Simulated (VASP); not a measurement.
# Rh (an interface model) in VASP: further runs

Runs on Rh (an interface model). Level: PBE. Tasks: relaxation of cell and atoms, single point.

Everything below comes from runs of VASP 6.6.1. Logs are shortened: lines on timing, memory, paths and dates and some standing lists are left out, and cuts for length are marked.

## (1) The structure

The cell holds a interface, 6 atoms: a = 2.708 Å, b = 2.708 Å, c = 13.265 Å, α = 90.00°, β = 90.00°, γ = 120.00°.

The cell was built by a generator and needn't be a form met in nature.

## (2) Relaxation of cell and atoms, PBE

File INCAR:

```
SYSTEM = Rh
PREC = Accurate
ENCUT = 520
EDIFF = 1E-6
ISMEAR = 1
SIGMA = 0.1
LREAL = .FALSE.
LASPH = .TRUE.
NELM = 120
ALGO = Normal
ISIF = 3
LWAVE = .FALSE.
LCHARG = .FALSE.
GGA = PE
IBRION = 2
NSW = 90
EDIFFG = -0.01
LATTICE_CONSTRAINTS = .FALSE. .FALSE. .TRUE.
KPAR = 2
```

File KPOINTS:

```
Automatic mesh
0
G
  20 20 6
  0 0 0
```

File POSCAR:

```
Rh
1.0
    2.7076391100      0.0000000000      0.0000000000
   -1.3538195600      2.3448842800      0.0000000000
    0.0000000000      0.0000000000     13.2646644600
Rh
6
Direct
    0.0000000000      0.0000000000      0.0000000000
    0.3333330000      0.6666670000      0.1666667200
    0.6666670000      0.3333330000      0.3333334400
    0.0000000000      0.0000000000      0.5000001500
    0.6666670000      0.3333330000      0.6666668700
    0.3333330000      0.6666670000      0.8333335900
```

Potentials or basis: VASP PAW PBE potentials, release 64 (Rh_pv).

Launch:

```console
> cat potpaw_PBE.64/Rh_pv/POTCAR > POTCAR
> mpirun -np 2 vasp_std > vasp.out
```

OUTCAR:

```text
SYSTEM = Rh
   PREC = Accurate
   ENCUT = 520
   EDIFF = 1E-6
   ISMEAR = 1
   LREAL = .FALSE.
   LASPH = .TRUE.
   NELM = 120
   ISIF = 3
   GGA = PE
   IBRION = 2
   NSW = 90
   EDIFFG = -0.01

 ion  position               nearest neighbor table
   1  0.000  0.000  0.000-   6 2.71   6 2.71   6 2.71   2 2.71   2 2.71   2 2.71
   2  0.333  0.667  0.167-   3 2.71   1 2.71   3 2.71   1 2.71   1 2.71   3 2.71
   3  0.667  0.333  0.333-   4 2.71   2 2.71   2 2.71   4 2.71   4 2.71   2 2.71
   4  0.000  0.000  0.500-   3 2.71   5 2.71   3 2.71   3 2.71   5 2.71   5 2.71
   5  0.667  0.333  0.667-   6 2.71   4 2.71   6 2.71   4 2.71   4 2.71   6 2.71
   6  0.333  0.667  0.833-   1 2.71   1 2.71   1 2.71   5 2.71   5 2.71   5 2.71

  LATTYP: Found a hexagonal cell.
 ALAT       =     2.7076391100
 C/A-ratio  =     4.8989780104

  Lattice vectors:

 A1 = (   2.7076391100,   0.0000000000,   0.0000000000)
 A2 = (  -1.3538195600,   2.3448842800,   0.0000000000)
 A3 = (   0.0000000000,   0.0000000000,  13.2646644600)

Analysis of symmetry for initial positions (statically):
=====================================================================
 Subroutine PRICEL returns:
 Original cell was already a primitive cell.

 Routine SETGRP: Setting up the symmetry group for a
 hexagonal supercell.

 Subroutine GETGRP returns: Found 24 space group operations
 (whereof 12 operations were pure point group operations)
 out of a pool of 24 trial point group operations.

The static configuration has the point symmetry D_3h.
 The point group associated with its full space group is D_6h.

Analysis of symmetry for dynamics (positions and initial velocities):
=====================================================================
 Subroutine PRICEL returns:
 Original cell was already a primitive cell.

 Routine SETGRP: Setting up the symmetry group for a
 hexagonal supercell.

 Subroutine GETGRP returns: Found 24 space group operations
 (whereof 12 operations were pure point group operations)
 out of a pool of 24 trial point group operations.

The dynamic configuration has the point symmetry D_3h.
 The point group associated with its full space group is D_6h.

 Subroutine INISYM returns: Found 24 space group operations
 (whereof 12 operations are pure point group operations),
 and found     1 'primitive' translations

----------------------------------------------------------------------------------------

                                     Primitive cell

  volume of cell :      84.2187

  direct lattice vectors                    reciprocal lattice vectors
     2.707639110  0.000000000  0.000000000     0.369325438  0.213230139  0.000000000
    -1.353819560  2.344884280  0.000000000     0.000000000  0.426460277  0.000000000
     0.000000000  0.000000000 13.264664460     0.000000000  0.000000000  0.075388262

  length of vectors
     2.707639110  2.707639135 13.264664460     0.426460281  0.426460277  0.075388262

  position of ions in fractional coordinates (direct lattice)
     0.000000000  0.000000000  0.000000000
     0.333333000  0.666667000  0.166666720
     0.666667000  0.333333000  0.333333440
     0.000000000  0.000000000  0.500000150
     0.666667000  0.333333000  0.666666870
     0.333333000  0.666667000  0.833333590

  ion indices of the primitive-cell ions
   primitive index   ion index
                 1           1
                 2           2
                 3           3
                 4           4
                 5           5
                 6           6

----------------------------------------------------------------------------------------

 KPOINTS: Automatic mesh

Automatic generation of k-mesh.
 Grid dimensions read from file:
 generate k-points for:   20   20    6

 Generating k-lattice:

  Cartesian coordinates                     Fractional coordinates (reciprocal lattice)
     0.018466272  0.010661507  0.000000000     0.050000000  0.000000000  0.000000000
     0.000000000  0.021323014  0.000000000     0.000000000  0.050000000  0.000000000
     0.000000000  0.000000000  0.012564710     0.000000000  0.000000000  0.166666667

  Length of vectors
     0.021323014  0.021323014  0.012564710

  Shift w.r.t. Gamma in fractional coordinates (k-lattice)
     0.000000000  0.000000000  0.000000000

 Subroutine IBZKPT returns following result:
 ===========================================

 Found    176 irreducible k-points:

 Following reciprocal coordinates:
            Coordinates               Weight
  0.000000  0.000000  0.000000      1.000000
  0.050000  0.000000  0.000000      6.000000
  0.100000  0.000000  0.000000      6.000000
  0.150000  0.000000  0.000000      6.000000
  0.200000  0.000000  0.000000      6.000000
  0.250000  0.000000  0.000000      6.000000
[... 16 lines left out ...]
  0.200000  0.100000  0.000000     12.000000
  0.250000  0.100000  0.000000     12.000000
 [... further k-points ...]
   k-points           NKPTS =    176   k-points in BZ     NKDIM =    176   number of bands    NBANDS=     54
   number of dos      NEDOS =    301   number of ions     NIONS =      6
   total plane-waves  NPLWV =  40000
   dimension x,y,z NGX =    20 NGY =   20 NGZ =  100
   dimension x,y,z NGXF=    40 NGYF=   40 NGZF=  200
   ions per type =               6
   NGX,Y,Z   is equivalent  to a cutoff of  12.28, 12.28, 12.53 a.u.
   NGXF,Y,Z  is equivalent  to a cutoff of  24.56, 24.56, 25.07 a.u.
 SYSTEM =  Rh
   PREC   = accura    normal or accurate (medium, high low for compatibility)
   ISTART =      0    job   : 0-new  1-cont  2-samecut
   ICHARG =      2    charge: 1-file 2-atom 10-const
   ISPIN  =      1    spin polarized calculation?
   LNONCOLLINEAR =      F non collinear calculations
   LSORBIT =      F    spin-orbit coupling
   LASPH  =      T    aspherical Exc in radial PAW
   ENCUT  =  520.0 eV  38.22 Ry    6.18 a.u.   5.03  5.03 24.66*2*pi/ulx,y,z
   NELM   =    120;   NELMIN=  2; NELMDL= -5     # of ELM steps
   EDIFF  = 0.1E-05   stopping-criterion for ELM
   LREAL  =      F    real-space projection
   EDIFFG = -.1E-01   stopping-criterion for IOM
   NSW    =     90    number of steps for IOM
   IBRION =      2    ionic relax: 0-MD 1-quasi-New 2-CG
   NFREE  =      1    steps in history (QN), initial steepest desc. (CG)
   ISIF   =      3    stress and relaxation
   ISYM   =      2    0-nonsym 1-usesym 2-fastsym
   POTIM  = 0.5000    time-step for ionic-motion
   TEBEG  =    0.0;   TEEND  =   0.0 temperature during run
   PSTRESS=    0.0 pullay stress
   NELECT =      90.0000    total number of electrons
   NUPDOWN=      -1.0000    fix difference up-down
   EMIN   =  10.00;   EMAX   =-10.00  energy-range for DOS
   EFERMI =   0.00;   METHOD = LEGACY
   ISMEAR =     1;   SIGMA  =   0.10  broadening in eV -4-tet -1-fermi 0-gaus
   EFERMI_NEDOS =   21; number of points for ismear=-14 and -15
   IALGO  =     38    algorithm
   IMIX   =      4    mixing-type and parameters
     AMIX     =   0.40;   BMIX     =  1.00
     AMIX_MAG =   1.60;   BMIX_MAG =  1.00
  volume/ion in A,a.u.               =      14.04        94.72
  Fermi-wavevector in a.u.,A,eV,Ry     =   1.673733  3.162897 38.115118  2.801382
  Thomas-Fermi vector in A             =   2.758652
   LORBIT       =      0    0 simple, 1 ext, 2 COOP (PROOUT), +10 PAW based schemes
   GGA     = PE    functional components
   LHFCALC =     F    Hartree Fock is set to
   AEXX    =    0.0000 exact exchange contribution
   IVDW    =     0    specifies the selected vdW correction
   LEPSILON=     F    determine dielectric tensor
   LRPA    =     F    only Hartree local field effects (RPA)
 conjugate gradient relaxation of ions
 non-spin polarized calculation
 Methfessel and Paxton  Order N= 1 SIGMA  =   0.10
  energy-cutoff  :      520.00
  volume of cell :       84.22
 maximum number of plane-waves:      2302
   NGX = 11   NGY = 11   NGZ = 49

--------------------------------------- Ionic step        1  -------------------------------------------

 number of electron      90.0000009 magnetization

 Free energy of the ion-electron system (eV)
  ---------------------------------------------------
  ext. energy  EPLUGINS =         0.00000000
  ---------------------------------------------------
  free energy    TOTEN  =       -43.47676594 eV

  energy without entropy =      -43.47698096  energy(sigma->0) =      -43.47683761

------------------------ aborting loop because EDIFF is reached ----------------------------------------

  FORCE on cell =-STRESS in cart. coord.  units (eV):
  Direction    XX          YY          ZZ          XY          YZ          ZX
  --------------------------------------------------------------------------------------
  -------------------------------------------------------------------------------------
  Total        0.2443064      0.2443064      0.2108709     -0.0000000     -0.0000000      0.0000000
  in kB        4.6476872      4.6476873      4.0116103     -0.0000000     -0.0000000      0.0000000
  external PRESSURE =       4.4356616 kB  Pullay stress =       0.0000000 kB

 VOLUME and BASIS-vectors are now :
 -----------------------------------------------------------------------------
  energy-cutoff  :      520.00
  volume of cell :       84.22
      direct lattice vectors                 reciprocal lattice vectors
     2.707639110  0.000000000  0.000000000     0.369325438  0.213230139  0.000000000
    -1.353819560  2.344884280  0.000000000     0.000000000  0.426460277  0.000000000
     0.000000000  0.000000000 13.264664460     0.000000000  0.000000000  0.075388262
[... 121 lines left out ...]
 POSITION                                       TOTAL-FORCE (eV/Angst)
 -----------------------------------------------------------------------------------
      2.70764      0.00000     13.26652         0.000000      0.000000      0.000000
     -0.00000      1.56326      2.22012        -0.000000      0.000000     -0.012952
      1.35382      0.78163      4.41314         0.000000      0.000000      0.012952
      1.35382      2.34488      6.63326         0.000000      0.000000      0.000000
      1.35382      0.78163      8.85338        -0.000000      0.000000     -0.012952
     -0.00000      1.56326     11.04640         0.000000      0.000000      0.012952
 -----------------------------------------------------------------------------------
    total drift:                               -0.000000     -0.000000     -0.010310

  FREE ENERGIE OF THE ION-ELECTRON SYSTEM (eV)
  ---------------------------------------------------
  free  energy   TOTEN  =       -43.4793206486 eV

  energy  without entropy=      -43.4796683719  energy(sigma->0) =      -43.47943656

--------------------------------------- Ionic step        5  -------------------------------------------

 number of electron      90.0000018 magnetization

 Free energy of the ion-electron system (eV)
  ---------------------------------------------------
  ext. energy  EPLUGINS =         0.00000000
  ---------------------------------------------------
  free energy    TOTEN  =       -43.47941053 eV

  energy without entropy =      -43.47974868  energy(sigma->0) =      -43.47952325

 E-fermi :  11.5314     XC(G=0): -13.8922

 val. band max:       11.5295663555   @ k =   0.3500   0.2000   0.3333
 cond. band min:      11.5327251181   @ k =   0.2500   0.2500   0.1667
 fundamental gap:      0.0031587626
 Fermi energy:        11.5313887027

 k-point     1 :       0.0000    0.0000    0.0000
  band No.  band energies     occupation
      1     -35.5061      2.00000
      2     -35.3681      2.00000
      3     -35.3100      2.00000
      4     -35.0140      2.00000
      5     -34.9829      2.00000
      6     -34.9222      2.00000
[... 1357 lines left out ...]
     53      14.8558      0.00000
     54      19.0609      0.00000

 [... further k-points ...]

------------------------ aborting loop because EDIFF is reached ----------------------------------------

  FORCE on cell =-STRESS in cart. coord.  units (eV):
  Direction    XX          YY          ZZ          XY          YZ          ZX
  --------------------------------------------------------------------------------------
  -------------------------------------------------------------------------------------
  Total        0.1619092      0.1619092      0.0058469     -0.0000000      0.0000000     -0.0000000
  in kB        3.0774184      3.0774185      0.1111329     -0.0000000      0.0000000     -0.0000000
  external PRESSURE =       2.0886566 kB  Pullay stress =       0.0000000 kB

 VOLUME and BASIS-vectors are now :
 -----------------------------------------------------------------------------
  energy-cutoff  :      520.00
  volume of cell :       84.29
      direct lattice vectors                 reciprocal lattice vectors
     2.707639110  0.000000000  0.000000000     0.369325438  0.213230139  0.000000000
    -1.353819560  2.344884280  0.000000000     0.000000000  0.426460277  0.000000000
     0.000000000  0.000000000 13.276492139     0.000000000  0.000000000  0.075321101

 POSITION                                       TOTAL-FORCE (eV/Angst)
 -----------------------------------------------------------------------------------
     -0.00000      0.00000      0.00000         0.000000      0.000000     -0.000000
     -0.00000      1.56326      2.22120        -0.000000      0.000000     -0.000643
      1.35382      0.78163      4.41705        -0.000000      0.000000      0.000643
      0.00000      0.00000      6.63825         0.000000      0.000000     -0.000000
      1.35382      0.78163      8.85945        -0.000000     -0.000000     -0.000643
     -0.00000      1.56326     11.05529        -0.000000      0.000000      0.000643
 -----------------------------------------------------------------------------------
    total drift:                               -0.000000     -0.000000     -0.010327

  FREE ENERGIE OF THE ION-ELECTRON SYSTEM (eV)
  ---------------------------------------------------
  free  energy   TOTEN  =       -43.4794105294 eV

  energy  without entropy=      -43.4797486848  energy(sigma->0) =      -43.47952325

 reached required accuracy - stopping structural energy minimisation
```

Run time: 9.1 min. Hardware: 2 MPI ranks of Intel Xeon 6975P-C (Granite Rapids), shared host; peak memory 0.59 GiB.

Results:

| Quantity | Value |
| --- | --- |
| Free energy | -43.4794 eV |
| Relaxed volume | 14.05 Å³/atom |
| Relaxed cell | a = 2.708 Å, b = 2.708 Å, c = 13.276 Å, α = 90.00°, β = 90.00°, γ = 120.00° |
| Space group after relaxing (to 0.05 Å) | P6_3/mmc (No. 194) |
| Energy gained by relaxing | 0.4 meV/atom |
| Ionic steps | 5 |
| Pressure after relaxing | 0.2 GPa |
| Band gap on the k mesh | none (metal or under the smearing width) |

The path:
```tsv
step	energy change (eV)	largest force (eV/Å)	pressure (GPa)	volume (Å³)
1	0.0000	0.1516	0.44	84.22
2	-0.0025	0.0211	0.00	84.36
3	-0.0025	0.0130	-0.03	84.37
4	-0.0026	0.0130	0.39	84.23
5	-0.0026	0.0006	0.21	84.29
```

Final structure:
```
Rh
1.0
     2.70764    0.00000    0.00000
    -1.35382    2.34488    0.00000
     0.00000    0.00000   13.27649
Rh
6
Direct
  0.00000 0.00000 0.00000
  0.33333 0.66667 0.16730
  0.66667 0.33333 0.33270
  0.00000 0.00000 0.50000
  0.66667 0.33333 0.66730
  0.33333 0.66667 0.83270
```

Levels at points of the mesh, in eV from the Fermi level:
```tsv
k point	band 40	band 41	band 42	band 43	band 44	band 45	band 46	band 47	band 48	band 49
(0.00, 0.00, 0.00)	-1.96	-1.92	-1.22	-1.22	-1.21	-1.20	-0.81	-0.81	-0.29	-0.29
(0.50, 0.00, 0.00)	-0.11	-0.06	0.51	0.53	0.59	0.59	0.72	0.81	0.85	1.83
(0.00, 0.00, 0.50)	-2.66	-1.19	-1.19	-1.19	-1.19	-0.65	-0.65	-0.65	-0.65	-0.23
(0.50, 0.00, 0.50)	0.25	0.55	0.55	0.59	0.59	0.66	0.66	0.81	0.81	1.78
```

## (3) Single point, PBE

File INCAR:

```
SYSTEM = Rh
PREC     = Accurate       ! precision mode
ENCUT    = 520            ! plane-wave cutoff, eV
EDIFF    = 1E-6           ! SCF threshold, eV
ISMEAR   = 1              ! smearing method
SIGMA    = 0.1            ! smearing width, eV
LREAL    = .FALSE.        ! projectors in reciprocal space
LASPH    = .TRUE.         ! aspherical terms in the spheres
NELM     = 60             ! most SCF steps
ALGO     = Normal         ! electronic algorithm
ISIF     = 2              ! what is computed and relaxed
LWAVE    = .FALSE.        ! write WAVECAR
LCHARG   = .TRUE.         ! write CHGCAR
GGA      = PE             ! functional
LVHAR    = .TRUE.       
KPAR     = 2
```

KPOINTS is that of step 2.

File POSCAR:

```
Rh                                      
1.0
    2.7076391100      0.0000000000      0.0000000000
   -1.3538195600      2.3448842800      0.0000000000
    0.0000000000      0.0000000000     13.2764921395
  Rh            
     6
Direct
     0.0000000000000000    0.0000000000000000    0.0000000000000000
     0.3333330000000032    0.6666669999999968    0.1673034578069258
     0.6666669999999968    0.3333330000000032    0.3326967021930731
     0.0000000000000000    0.0000000000000000    0.5000001499999982
     0.6666669999999968    0.3333330000000032    0.6673036078069241
     0.3333330000000032    0.6666669999999968    0.8326968521930784
```

Potentials or basis: VASP PAW PBE potentials, release 64 (Rh_pv).

Launch:

```console
> cat potpaw_PBE.64/Rh_pv/POTCAR > POTCAR
> mpirun -np 2 vasp_std > vasp.out
```

Run time: 3.2 min. Hardware: 2 MPI ranks of Intel Xeon 6975P-C (Granite Rapids), shared host; peak memory 0.57 GiB.

Results (log left out):

```
Free energy            : -43.4795 eV
Pressure               : 0.2 GPa
Band gap on the k mesh : none (metal or under the smearing width)
```

Stress tensor (GPa, compression positive):
```
0.30 0.00 0.00
0.00 0.30 0.00
0.00 0.00 0.01
```

Levels at points of the mesh, in eV from the Fermi level:
```csv
k point,band 40,band 41,band 42,band 43,band 44,band 45,band 46,band 47,band 48,band 49
"(0.00, 0.00, 0.00)",-1.96,-1.92,-1.22,-1.22,-1.21,-1.21,-0.81,-0.81,-0.29,-0.29
"(0.50, 0.00, 0.00)",-0.11,-0.06,0.51,0.53,0.59,0.59,0.72,0.81,0.85,1.83
"(0.00, 0.00, 0.50)",-2.66,-1.19,-1.19,-1.19,-1.19,-0.65,-0.65,-0.65,-0.65,-0.23
"(0.50, 0.00, 0.50)",0.25,0.55,0.55,0.59,0.59,0.66,0.66,0.81,0.81,1.78
```
